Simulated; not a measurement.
A crystal relaxed with r2SCAN has space group R-3m:H (No. 166) and a = 3.696 Å, c = 17.565 Å.

```json
{"atom": "Cd", "site": "3a", "x": "0.0000", "y": "0.0000", "z": "0.0000"}
{"atom": "F", "site": "6c", "x": "0.3333", "y": "0.6667", "z": "0.7981"}
{"atom": "F", "site": "6c", "x": "0.6667", "y": "0.3333", "z": "0.7159"}
{"atom": "Xx", "site": "3b", "x": "0.6667", "y": "0.3333", "z": "0.8333"}
```

The r2SCAN gap is indirect, 4.64 eV (L to Γ), below the direct gap of 5.38 eV at Γ. With HSE06 the valence top lies at L and the conduction bottom at Γ, 6.05 eV higher; the smallest vertical gap, at Γ, is 6.82 eV. Meshes: r2SCAN 8×8×8, HSE06 6×6×6. r2SCAN's ε∞ is 2.4 along all three axes, to this precision.

Question: Which element is Xx?
A. Zn
B. Sr
C. Hg
D. Mg

Answer: D. Xx is Mg: a 6-atom cell of MgCdF4 built on the fluorite structure (relaxed group R-3m). Cd is surrounded by 8 F at 2.30–2.31 Å; F is surrounded by 3 Mg at 2.22 Å and 1 Cd at 2.31 Å; F is surrounded by 1 Mg at 2.06 Å and 3 Cd at 2.30 Å; Mg is surrounded by 8 F at 2.06–2.22 Å.

These are computed values for a spin-unpolarised cell that may be hypothetical; none is a measurement.

The runs are scalar-relativistic, without spin-orbit coupling.

Timing: 7 timed runs behind this (inputs of 6 atoms) took 4.1 s to 2.1 min of wall time each (median 32 s), on 4 threads of Arm Neoverse V1. Among them: r2SCAN single point, 6.7 s; r2SCAN relaxation, 32 s; HSE06 single point, 2.1 min. This isn't a like-for-like benchmark. The hosts were shared, so the times are rough. The program was a development build.
